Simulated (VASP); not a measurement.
# BaTiO₃: convergence, cohesive energy

BaTiO₃, Pm-3m (no. 221), 5 atoms in the cell. PBEsol; PAW potentials Ba_sv, Ti_sv, O (PBE set). VASP 6.6.1.

Wanted: cohesive energy within 0.01 eV/atom.

k-point spacing (1/Å): 0.3.

The series start from Cutoff ENCUT (eV): 525; box of the atom (Å): 12; SIGMA of the atom: 0.002; ALGO of the atom: All; k spacing (1/Å): 0.3; SIGMA of the crystal: 0.05; PREC: Accurate; LASPH: .TRUE.. Each series keeps the choices made before it, and each single choice may use up half of a tolerance. Times cover all steps of a run.

## Cutoff ENCUT (eV)

| Cutoff ENCUT (eV) | Cohesive energy (eV/atom) |
|---|---|
| 320 | 6.860 |
| 400 | 6.795 |
| 460 | 6.779 |
| 525 | 6.775 |
| 600 (reference) | 6.776 |
| 725 | ran out of time |

Chosen: 460, the loosest value from which every tighter one stays within half of the tolerance (runs without a result left aside).

## Box of the atom (Å)

| Box of the atom (Å) | Cohesive energy (eV/atom) | Time (s) |
|---|---|---|
| 6 | 6.285 | 349 |
| 8 | 6.681 | 121 |
| 10 | 6.765 | 250 |
| 12 | 6.779 | 283 |
| 15 (reference) | 6.782 | 684 |

Chosen: 12, the loosest value from which every tighter one stays within half of the tolerance.

## SIGMA of the atom

| SIGMA of the atom | Cohesive energy (eV/atom) |
|---|---|
| 0.2 | 6.784 |
| 0.1 | 6.779 |
| 0.05 | 6.779 |
| 0.01 | 6.779 |
| 0.002 (reference) | 6.779 |

Chosen: 0.1.

A joint check of all choices isn't shown.

## The input

INCAR.step1:
```
SYSTEM = BaTiO3
PREC     = Accurate       ! precision mode
ENCUT    = 460            ! plane-wave cutoff, eV
EDIFF    = 1E-6           ! SCF threshold, eV
ISMEAR   = 0              ! smearing method
SIGMA    = 0.1            ! smearing width, eV
LREAL    = .FALSE.        ! projectors in reciprocal space
LASPH    = .TRUE.         ! aspherical terms in the spheres
ALGO     = All            ! electronic algorithm
NELM     = 300            ! most SCF steps
LWAVE    = .FALSE.        ! write WAVECAR
LCHARG   = .FALSE.        ! write CHGCAR
GGA      = PS             ! functional
ISYM     = 0            
ISPIN    = 2              ! spin polarisation
MAGMOM   = 0              ! initial moments
ISEARCH  = 1            
LMAXMIX  = 4              ! l up to which the mixer works
NBANDS   = 11             ! bands
```

INCAR.step2, as INCAR.step1 but for:
```
- MAGMOM = 0
- NBANDS = 11
+ MAGMOM = 2
+ NBANDS = 12
```

INCAR.step3, as INCAR.step2 but for:
```
- NBANDS = 12
+ NBANDS = 9
```

INCAR.step4:
```
SYSTEM = BaTiO3
PREC     = Accurate       ! precision mode
ENCUT    = 460            ! plane-wave cutoff, eV
EDIFF    = 1E-6           ! SCF threshold, eV
ISMEAR   = 0              ! smearing method
SIGMA    = 0.05           ! smearing width, eV
LREAL    = .FALSE.        ! projectors in reciprocal space
LASPH    = .TRUE.         ! aspherical terms in the spheres
ALGO     = Normal         ! electronic algorithm
NELM     = 120            ! most SCF steps
LWAVE    = .FALSE.        ! write WAVECAR
LCHARG   = .FALSE.        ! write CHGCAR
GGA      = PS             ! functional
KPAR     = 4             
```

KPOINTS.step1:
```
Automatic mesh
0
Gamma
  1 1 1
  0 0 0
```

KPOINTS.step4:
```
Automatic mesh
0
Gamma
  6 6 6
  0 0 0
```

POSCAR.step1:
```
Ba
1.0
   12.0000000000      0.0000000000      0.0000000000
    0.0000000000     12.4000000000      0.0000000000
    0.0000000000      0.0000000000     12.8000000000
Ba
1
Direct
    0.5000000000      0.5000000000      0.5000000000
```

POSCAR.step2:
```
Ti
1.0
   12.0000000000      0.0000000000      0.0000000000
    0.0000000000     12.4000000000      0.0000000000
    0.0000000000      0.0000000000     12.8000000000
Ti
1
Direct
    0.5000000000      0.5000000000      0.5000000000
```

POSCAR.step3:
```
O
1.0
   12.0000000000      0.0000000000      0.0000000000
    0.0000000000     12.4000000000      0.0000000000
    0.0000000000      0.0000000000     12.8000000000
O
1
Direct
    0.5000000000      0.5000000000      0.5000000000
```

POSCAR.step4:
```
BaTiO3
1.0
    3.9831082827      0.0000000000      0.0000000000
    0.0000000000      3.9831082827      0.0000000000
    0.0000000000      0.0000000000      3.9831082827
Ba Ti O
1 1 3
Direct
    0.5000000000      0.5000000000      0.5000000000
    0.0000000000      0.0000000000      0.0000000000
    0.0000000000      0.0000000000      0.5000000000
    0.0000000000      0.5000000000      0.0000000000
    0.5000000000      0.0000000000      0.0000000000
```

Commands (each step's output is kept before the next begins):
```
cat potpaw_PBE.64/Ba_sv/POTCAR > POTCAR
cp INCAR.step1 INCAR
cp KPOINTS.step1 KPOINTS
cp POSCAR.step1 POSCAR
mpirun -np 4 vasp_gam > vasp.out
cat potpaw_PBE.64/Ti_sv/POTCAR > POTCAR
rm WAVECAR CHG
cp INCAR.step2 INCAR
cp POSCAR.step2 POSCAR
mpirun -np 4 vasp_gam > vasp.out
cat potpaw_PBE.64/O/POTCAR > POTCAR
rm WAVECAR CHG
cp INCAR.step3 INCAR
cp POSCAR.step3 POSCAR
mpirun -np 4 vasp_gam > vasp.out
cat potpaw_PBE.64/Ba_sv/POTCAR potpaw_PBE.64/Ti_sv/POTCAR potpaw_PBE.64/O/POTCAR > POTCAR
rm WAVECAR CHG
cp INCAR.step4 INCAR
cp KPOINTS.step4 KPOINTS
cp POSCAR.step4 POSCAR
mpirun -np 4 vasp_std > vasp.out
```

The chosen input took VASP 6.6.1 217 s on 4 cores (Intel Xeon 6975P-C (Granite Rapids)), a shared host.

## An input that fails: free atom without spin

It runs to its end, but against the unchanged starting input it is off by 1.364 eV/atom in the cohesive energy.

Changes against the starting input:
```
(step 1)
- ISPIN = 2
- MAGMOM = 0
(step 2)
- ISPIN = 2
- MAGMOM = 2
(step 3)
- ISPIN = 2
- MAGMOM = 2
```
